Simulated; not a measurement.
# SmCu5: one run, from forces to fields

One self-consistent run on SmCu5 (a borrowed structure type, volume estimated), nothing relaxed, to see whether it is a metal or has a gap, how the charge is shared and how far the cell is from equilibrium.

All numbers below are computed with an electronic-structure code (DFT, PBE, with U_eff = 4.04 eV on Cu d, U_eff = 6.93 eV on Sm f, no spin polarisation, plane waves, PAW).

1 further run of the same task is left out (set aside as unsound or not needed).

## (1) The cell

It takes space group P6/mmm (No. 191, hexagonal). Conventional cell: a = 5.104 Å, b = 5.104 Å, c = 4.216 Å, α = 90.00°, β = 90.00°, γ = 120.00°. Cu (site symmetry -6m2) is surrounded by 9 Cu at 2.57 to 2.95 Å and 3 Sm at 2.95 Å. Around Cu (site symmetry mmm) lie 8 Cu at 2.55 to 2.57 Å. Around Sm (site symmetry 6/mmm) lie 18 Cu at 2.95 to 3.31 Å.

Coordinates:

```
Cu Sm
1.0
     2.55206    4.42030    0.00000
    -2.55206    4.42030    0.00000
     0.00000    0.00000    4.21623
Cu Sm
5 1
Cartesian
  -0.0003 2.9470 0.0000
  -0.0003 5.8936 0.0000
  0.0000 4.4203 2.1081
  1.2760 2.2102 2.1081
  -1.2760 2.2102 2.1081
  0.0000 0.0000 0.0000
```

It is a restart: the density comes from an earlier run on this cell. A search with spin found a lower state; this run holds spin off, which is a constraint.

## (2) The run

File input.yaml:

```yaml
crystal:
  lattice:
    - [2.55206179, 4.4203001, 0.0]
    - [-2.55206179, 4.4203001, 0.0]
    - [0.0, 0.0, 4.21622752]
  atoms:
    - { symbol: Cu, position: [0.3333, 0.3334, 0.0] }
    - { symbol: Cu, position: [0.6666, 0.6667, 0.0] }
    - { symbol: Cu, position: [0.5, 0.5, 0.5] }
    - { symbol: Cu, position: [0.5, 0.0, 0.5] }
    - { symbol: Cu, position: [0.0, 0.5, 0.5] }
    - { symbol: Sm, position: [0.0, 0.0, 0.0] }
  symmetry: { detect: false, time_reversal: true }
kpoints:
  mp_grid: { grid: [5, 5, 6], shift: [0, 0, 0] }
magnetization:
  spin_polarized: false
scf:
  occupations: { method: fermi_dirac }
  lower_state_search: "off"
  max_iter: 200
hamiltonian:
  pseudopotentials: { kind: paw }
  xc: pbe
  hubbard:
    projectors: all-electron-ortho-atomic
    sites:
      - { species: Cu, l: d, u_eff: 4.04 }
      - { species: Sm, l: f, u_eff: 6.93 }
basis:
  ecutwfc: 420
  fft_grid_basis: typed
output:
  forces: true
  stress: true
  eigenvalues: true
  bader: true
  populations: true
  elf: true
  write_potential: true
  volumetric_format: npy
  dos:
    e_range: [-12, 8]
    de: 0.05
    projected: { site_lists: { Cu: [Cu], Sm: [Sm] } }
checkpoint:
  read: saved_state
```

Log, cut to the lines that bear on the results:

```text
Warning: checkpoint.read: basis.xc_grid differs: saved 1, current 2 (points along each axis for each point of the dense box; where the key is left out runs that use forces, runs that use the stress, dielectric runs by a finite field, finite-displacement phonons, runs of [...]
Warning: RAYON_NUM_THREADS=1 ignored (pool sized by the plan → 1); use --threads N
Cu: projections on atomic orbitals take those of the free atom [Ne] 3s2 3p6 3d10 4s1, of charge +0.00 (hamiltonian.pseudopotentials.projection_atoms); the dataset's partial waves leave at most 2.0e-6 of an orbital's norm unspanned inside its sphere
Sm: projections on atomic orbitals take those of the free atom [Kr 4d10] 4f6 5s2 5p6 5d0 6s2, of charge +0.00 (hamiltonian.pseudopotentials.projection_atoms); the dataset's partial waves leave at most 1.0e-3 of an orbital's norm unspanned inside its sphere
[...]
Pseudopotentials: kind: paw
Pseudopotential: Cu, paw, valence charge 19, recommended cutoff 420 eV (normal), Cu.paw
Pseudopotential: Sm, paw, valence charge 16, recommended cutoff 420 eV (normal), Sm.paw
Functional definition: PBE
[...]
Crystal: 6 atoms, lattice volume = 95.126 Å³
Basis set: ecut = 420 eV, 1857 PW (Γ), exchange–correlation on 72×72×60 points (8 copies of the dense FFT grid, shifted against one another)
Bands: 67, of which v1, the nominal top of the filled ones, is band 56 counted from 1 (55 counted from 0)
Symmetry: 1 space group operations
k-points: 76 of 150 (time reversal used)
[...]
SCF iter   1: F=—  HF=-41362.903304 eV  |F-HF|=—  |Δ(HF+E_count)|=         —  Δρ=1.76e-2  dr2=7.31e-2  ethr=6.58e-5  ⟨swp⟩=1.8  Hψ=25882  notcnv=0
[...]
SCF iter  20: F=-41363.181506 eV  HF=-41363.181506 eV  |F-HF|=2.34e-8  |Δ(HF+E_count)|=   1.53e-7  Δρ=4.77e-6  dr2=2.27e-8  ethr=9.01e-11  ⟨swp⟩=11.9  Hψ=42832  notcnv=0
[...]
SCF converged after 20 iterations
Free energy (F): -41363.181506 eV
[...]
E sigma→0 (E₀):  -41363.130677 eV
Entropy (-TS):   -0.101659 eV (-16.943 meV/atom)
Fermi energy:    14.253164 eV
[...]
--- Forces (eV/Å), atoms counted from 1 ---
  atom   1  Cu     0.00122501    -0.00055634    -0.01502982
  atom   2  Cu     0.00122566     0.00055641     0.01502984
  atom   3  Cu    -0.00015967    -0.00000007     0.00000002
  atom   4  Cu    -0.00041313     0.00014634     0.00000277
  atom   5  Cu    -0.00041306    -0.00014628    -0.00000276
  atom   6  Sm    -0.00146485     0.00000002     0.00000001
[...]
--- Stress (GPa, compression-positive) ---
        3.540195      -0.000008      -0.000003
       -0.000008       3.537914      -0.000260
       -0.000004      -0.000292      -0.110778
  P = ⅓ Tr σ = 2.3224 GPa (23.224 kbar)
--- Band table (eV; the first three rows and the last of 76) ---
[...]
Occupation matrices written to <dir>
--- Löwdin populations: 6 sites ---
  site symbol       q [e]
     0     Cu     18.7714
     1     Cu     18.7714
     2     Cu     18.7597
     3     Cu     18.7597
     4     Cu     18.7597
     5     Sm     16.6366
  spilling = 0.004878 (of n_electrons = 111.000000)
--- Bader charges: 6 sites ---
  site symbol  charge [e]  shift [e]
     0     Cu     -0.2762     0.0001
     1     Cu     -0.2762     0.0001
     2     Cu     -0.2267     0.0001
     3     Cu     -0.2267     0.0001
     4     Cu     -0.2267     0.0001
     5     Sm      1.2323     0.0000
  estimated error of the sums over rays = 5.8e-4 e
```

Wall time 4.3 min (1 thread of an x86-64 CPU, shared host); peak memory 0.85 GiB.

## (3) How far from equilibrium

The largest force is 0.015 eV/Å.

Diagonalising the stress gives -0.11, 3.54, 3.54 GPa, so P = 2.32 GPa (positive in compression).

## (4) States by energy

States per cell by energy window, from dos.tsv and pdos.tsv (tetrahedra; eV from the Fermi level):

```
from    to  total  Cu s   Cu d  Sm d  Sm f
-8.0  -7.0   0.26  0.17   0.04  0.00  0.00
-7.0  -6.0   1.33  0.74   0.43  0.07  0.00
-6.0  -5.0   8.67  0.86   7.27  0.34  0.02
-5.0  -4.0  20.75  0.61  19.43  0.31  0.04
-4.0  -3.0  20.75  0.50  19.80  0.26  0.06
-3.0  -2.0   2.19  0.47   1.41  0.17  0.06
-2.0  -1.0   6.17  0.58   0.45  0.23  4.64
-1.0   0.0   2.78  0.52   0.24  0.52  1.11
 0.0   1.0   3.04  0.75   0.31  1.24  0.07
 1.0   2.0   2.13  0.18   0.12  1.03  0.03
 2.0   3.0   2.11  0.17   0.10  0.97  0.02
 3.0   4.0   1.66  0.12   0.07  1.10  0.02
 4.0   5.0   2.46  0.41   0.07  1.20  0.08
```

## (5) How the electrons are shared

By element, from the tables in the log (a charge is positive for electrons lost): Löwdin charges also hold the electrons that the projection spills.

```
element  atoms  Bader charge (e)  Bader volume (Å³)  Löwdin charge (e)
     Cu      5    -0.28 to -0.23       14.7 to 15.4     +0.23 to +0.24
     Sm      1             +1.23               19.7              -0.64
```

The Löwdin projection spills 0.5 % of the electrons and depends on the orbitals chosen; where it disagrees with Bader's partition, neither is an observable.

Occupation eigenvalues of the Hubbard shells:

```
atom  shell  spin                         eigenvalues
 Cu1      d  each            0.98 0.98 0.98 0.98 0.98
 Cu2      d  each            0.98 0.98 0.98 0.98 0.98
 Cu3      d  each            0.98 0.98 0.98 0.99 0.99
 Cu4      d  each            0.98 0.98 0.98 0.99 0.99
 Cu5      d  each            0.98 0.98 0.98 0.99 0.99
 Sm6      f  each  0.00 0.00 0.00 0.00 0.98 0.98 0.98
```

## (6) Fields in real space

Maps in the plane spanned by a and b at height 0.000 along c (axes of the input's cell), one cell: a runs left to right (15 points from zero), b bottom to top (15 points), 60° apart. These are the smooth PAW fields, not the true ones near the nuclei.

Valence density. Ten steps from '0' (0.13 e/Å³) to '9' (70.40 e/Å³), finer at the low end (step k begins (100^(k/10) - 1)/99 of the way up):
```
554200000000024
343200001100002
122100013431000
000000014774100
000000003797300
000000001477410
000110000134310
001343100001100
001477410000000
000379730000000
000147741000000
100013431000122
320000110000234
542000000000245
653100000000135
```

ELF. Ten even steps from '0' (0.00) to '9' (0.93):
```
238821221221288
787841211112148
488421122222112
024201222662221
111111212696212
222122221266212
221221221122211
211222112212212
221266212222122
121269621211111
012226622210242
421122222112488
784121111214878
288212212212883
027401222210472
```

Atoms within 0.2 Å of the plane, in fractions of a and b: Cu at (0.33, 0.33), Cu at (0.67, 0.67), Sm at (0.00, 0.00).

Scans along the contacts give these minima of the density:

```
contact  length (Å)  minimum at (fraction)  density (e/Å³)   ELF
Cu3–Cu4       2.552                   0.50           0.266  0.22
Cu1–Sm6       2.947                   0.47           0.178  0.14
```

```
fraction  Cu3–Cu4  Cu1–Sm6
     0.2      7.6     4.37
     0.3     1.29     0.63
     0.4    0.367    0.227
     0.5    0.266    0.185
     0.6    0.367    0.403
     0.7     1.29     1.55
     0.8      7.6     4.43
```

(Smooth valence density in e/Å³ at fractions of each contact.)

## (7) Outcome

| quantity | value |
| --- | --- |
| above the lowest state of the earlier search | about 890 meV/atom |
| largest force | 0.015 eV/Å on Cu |
| pressure | 2.3 GPa |
| character | metal |
| density of states, mean within 0.25 eV of the Fermi level | 2.4 per eV per cell |
| Bader charges | Cu -0.28 to -0.23, Sm +1.23 e |

**Reading.** With spin held off this is not the lowest state, so what follows is not the ground state's. It is a metal; within 0.25 eV of the Fermi level the density of states averages 2.4 per eV per cell, mostly Sm d (37 %), Cu s (30 %) and Cu d (12 %). The pressure of 2.3 GPa says the cell is too small, and unequal principal stresses would change its shape. By Bader's partition Sm gives up most (+1.23 e) and Cu takes most (-0.25 e). Forces are small, so the positions are close to relaxed.

Caveats: open f shell without moments.
